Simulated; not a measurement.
Settings compared: YSb

The command:

```bash
dft run input.yaml --threads 1 --pin off --max-ram 2560MiB --backend cpu --events-out ev --progress --plain --runs-dir out
```

The input file (plane waves):

```yaml
crystal:
  lattice:
    - [0.0, 3.107238, 3.107238]
    - [3.107238, 0.0, 3.107238]
    - [3.107238, 3.107238, 0.0]
  atoms:
    - { symbol: "Y", position: [0.0, 0.0, 0.0] }
    - { symbol: Sb, position: [0.5, 0.5, 0.5] }
  symmetry: { tolerance: 0.0003 }
kpoints:
  mp_grid: { grid: [5, 5, 5], shift: [0, 0, 0] }
magnetization:
  spin_polarized: false
scf:
  occupations: { method: gaussian, width: 0.0599 }
hamiltonian:
  pseudopotentials: { kind: paw }
  xc: r2scan
basis:
  ecutwfc: 500
output:
  forces: true
  stress: true
  eigenvalues: true
relax:
  max_steps: 40
  cell: {}
```

Origin of the cell: a known structure type with other elements, at an estimated volume, so it need not be a known compound.

Output of this run (shortened):

```
SCF iter   1: F=—  HF=-10361.637060 eV  Δρ=6.63e-3  dr2=4.90e-2  dr2_τ=7.02e-3
SCF iter   2: F=—  HF=-10361.659349 eV  Δρ=2.55e-3  dr2=2.16e-3  dr2_τ=1.27e-3  defer=1
SCF iter   3: F=—  HF=-10361.659826 eV  Δρ=1.46e-3  dr2=5.77e-4  dr2_τ=2.90e-5  defer=1
SCF iter   4: F=—  HF=-10361.660174 eV  Δρ=3.15e-4  dr2=3.59e-5  dr2_τ=1.75e-6  defer=1
SCF iter   5: F=—  HF=-10361.660181 eV  Δρ=4.04e-5  dr2=1.20e-6  dr2_τ=7.68e-8  defer=1
SCF iter   6: F=—  HF=-10361.660182 eV  Δρ=1.49e-5  dr2=1.42e-7  dr2_τ=4.63e-9
SCF iter   7: F=-10361.660182 eV  HF=-10361.660182 eV  Δρ=2.04e-6  dr2=2.82e-9  dr2_τ=5.38e-11
relax step   1: F+E_penalty+E_count = -10361.660182 eV  Δ(F+E_penalty+E_count) = +0.000e0 eV  max|allowed force component| = 0.0 eV/Å  Δτ_max = 0.0000 Å  P = -0.118 GPa  Ω = 60.000 Å³  (7 SCF […]
relax step   2: F+E_penalty+E_count = -10361.660222 eV  Δ(F+E_penalty+E_count) = -4.070e-5 eV  max|allowed force component| = 0.0 eV/Å  Δτ_max = 0.0000 Å  P = +0.102 GPa  Ω = 59.796 Å³  energ […]
relax step   3: F+E_penalty+E_count = -10361.660239 eV  Δ(F+E_penalty+E_count) = -1.611e-5 eV  max|allowed force component| = 0.0 eV/Å  Δτ_max = 0.0000 Å  P = -0.000 GPa  Ω = 59.891 Å³  energ […]
relax step   4: F+E_penalty+E_count = -10361.660230 eV  Δ(F+E_penalty+E_count) = +8.163e-6 eV  max|allowed force component| = 0.0 eV/Å  Δτ_max = 0.0000 Å  P = -0.000 GPa  Ω = 59.891 Å³  stress off target by 4.01e-4 GPa […]
SCF 4 converged in 4 iterations: F = -10361.660230 eV  dr2 = 6.80e-12
basis re-selected at this cell: Δ(F+E_penalty+E_count) = +8.163e-6 eV, ΔP = -0.000 GPa vs the last step (what re-selecting the basis moved, of the pressure what is left beyond the Pulay corre […]
SCF converged after 4 iterations
Free energy (F): -10361.660230 eV
Harris-Foulkes:  -10361.660230 eV  (|F-HF|=5.46e-12)
Internal energy: -10361.658608 eV  (E = F + TS)
E sigma→0 (E₀):  -10361.659419 eV
Entropy (-TS):   -0.001622 eV (-0.811 meV/atom)
Fermi energy:    9.773505 eV
--- Per-component energies (eV) ---
  E_band       = -292.509699
  E_kinetic    = 512.014798
  E_local      = -2228.534035  (includes V_loc(G=0)·N_el)
  E_nonlocal   = 413.537295
  E_hartree    = 938.635238
  E_xc         = -296.493472
  E_vxc        = -325.970096  (∫ρ·V_xc dr)
  E_paw        = -7445.274890  (= ΣΔE_a)
  E_vpaw       = -559.688920  (= ΣTr[D̂ρ^β])
  E_aug_tail   = 0.000003  (compensation charges beyond the density's cutoff)
  E_vtau       = 18.860770  (kinetic-family band-sum trace: ∫τ·v_τ [+ j·A + Jᵃ·Aᵃ] dr)
  E_ewald      = -2255.895629
  E_core_change = 0.352084  (= ΣΔE_core)
  E_smearing   = -0.001622  (= −TS)
  Σ components = -10361.660230   (vs F -10361.660230, Δ=0.00e0)
--- Forces (eV/Å), atoms counted from 1 ---
  atom   1  Y     -0.000000     0.000000     0.000000
  atom   2  Sb     0.000000     0.000000     0.000000
  max |Σ_I F_I| component: 0.0 eV/Å
--- Stress (GPa, compression-positive) ---
       -0.000401      -0.000000      -0.000000
       -0.000000      -0.000401      -0.000000
       -0.000000      -0.000000      -0.000401
  P = ⅓ Tr σ = -0.0004 GPa (-0.004 kbar)
--- Relaxed structure (3 steps of the walk, 3 accepted, 1 SCFs on fresh bases) ---
  F+E_penalty+E_count = -10361.660230 eV   max|allowed force component| = 0.0 eV/Å   (the final SCF, on the basis selected at the relaxed cell)
  cell:  # Å, volume = 59.8907 Å³
    - [0.0, 3.105345, 3.105345]
    - [3.105345, 0.0, 3.105345]
    - [3.105345, 3.105345, 0.0]
  atoms:
    - { symbol: Y, position: [0.0, 0.0, 0.0] }
    - { symbol: Sb, position: [0.5, 0.5, 0.5] }
```

The same input was run again with these changes:

1. `scf.convergence.dr2_threshold` default → 1.0e-05; `scf.n_extra_bands` default → 32
2. `scf.occupations.method` gaussian → methfessel_paxton; `scf.occupations.width` 0.0599 → 0.2; `hamiltonian.hubbard` default → { sites: [{ species: "Y", l: d, u_eff: 8.0 }], double_counting: fll }
3. `scf.eigensolver.kind` default → davidson
4. `basis.ecutwfc` 500 → "200 eV"; `accuracy` default → medium; `scf.convergence.dr2_threshold` default → 0.0001

```tsv
run	end	SCF iterations	volume (Å³/atom)	max force component (eV/Å)	gap on mesh (eV)	moment (μB)	ΔE(σ→0) (meV/atom)
base	converged	19	29.95	0.000	none	–	0
1	converged	13	29.95	0.000	none	–	0.00
2	converged	31	35.60	0.000	2.01	–	–
3	converged	19	29.95	0.000	none	–	0.00
4	relaxation steps ran out	95	–	–	–	–	–
```

Energies are compared only where functional, datasets, charge and starting cell are the same.

Not properties of the system: run 2 (too coarse or loose: `scf.occupations.width` = 0.2).

Caveats of the base run: no spin-orbit coupling, though heavy elements are present; the k mesh is coarse if the cell is a metal; the relaxation held the start's symmetry, so the end may be a saddle point.

Run 1: the SCF threshold is loose for forces.
Run 2: wide smearing.

The base run ran for 11 s on 1 thread of Arm Neoverse V1, with other jobs on the host, peak memory 0.51 GiB, from the program's own first density.
